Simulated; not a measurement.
The calculation used DFT PBE, scalar-relativistic, plane waves, PAW. All cells share a 420 eV cutoff and Γ-centred k meshes spaced about 0.3 Å⁻¹ or finer (0.25 for metals, 2π included). No spin polarisation in the final relaxations.

Temperature and zero-point effects are left out. All come from trial cells, and lower structures may exist.

Task: These unrelaxed guesses for ZnSe7 are each relaxed within their symmetry. Order them by the energy at which they end, lowest first.
A.

```
Zn Se
1.0
     4.16325   -4.30482    0.00000
     4.16325    4.30482    0.00000
     0.00000    0.00000    7.32685
Zn Se
1 7
Cartesian
  4.1633 0.0000 0.0000
  4.1633 -1.6802 3.6634
  4.1633 1.6802 3.6634
  2.0816 2.1524 1.3147
  2.0816 -2.1524 6.0121
  2.0816 2.1524 6.0121
  2.0816 -2.1524 1.3147
  0.0000 0.0000 0.0000
```

B.

```
Zn Se
1.0
     4.00000    0.00000    0.00000
    -2.00000    3.46410    0.00000
     0.00000    0.00000   14.60000
Zn Se
1 7
Direct
  0.00000 0.00000 0.16800
  0.00000 0.00000 0.00000
  0.33333 0.66667 0.22600
  0.33333 0.66667 0.87100
  0.00000 0.00000 0.48400
  0.33333 0.66667 0.61300
  0.66667 0.33333 0.35500
  0.66667 0.33333 0.74200
```

C.

```
Zn Se
1.0
     6.36597    0.00000    0.00000
     0.00000    6.36597    0.00000
     0.00000    0.00000    6.36597
Zn Se
1 7
Direct
  0.50000 0.50000 0.50000
  0.00000 0.50000 0.50000
  0.50000 0.00000 0.50000
  0.50000 0.50000 0.00000
  0.00000 0.00000 0.00000
  0.50000 0.00000 0.00000
  0.00000 0.50000 0.00000
  0.00000 0.00000 0.50000
```

Result: B (ends in P3m1, 0 meV/atom), C (ends in Pm-3m, 25 meV/atom), A (ends in Cmmm, 239 meV/atom).

No dispersion correction is applied, so the spacing and binding between layers, chains or molecules are poorly described (P3m1), and this can change margins and order among such cells. The zero gap of P3m1 may come from the functional, which often closes small gaps, or the cell may be a true semimetal. The P3m1 cell has imaginary phonons, to 23i cm⁻¹ on its k mesh, which in a cell without a gap can be an artefact. Without a clear test, and held by symmetry: Pm-3m and Cmmm. Some candidate types were left out of the draw beforehand, so a known form may be missing.

Time and hardware: 6 of the runs behind this (PBE cell relaxation; inputs of 8 atoms) took 36 s to 4.7 min of wall time each (median 1.7 min), on one thread of Intel Xeon Platinum 8375C (Ice Lake). Launch command: `dft run input.yaml --threads 1 --pin off --max-ram 2560MiB --backend cpu --events-out ev --progress --plain --runs-dir out`. The hosts were shared with other jobs. The program was a development build.
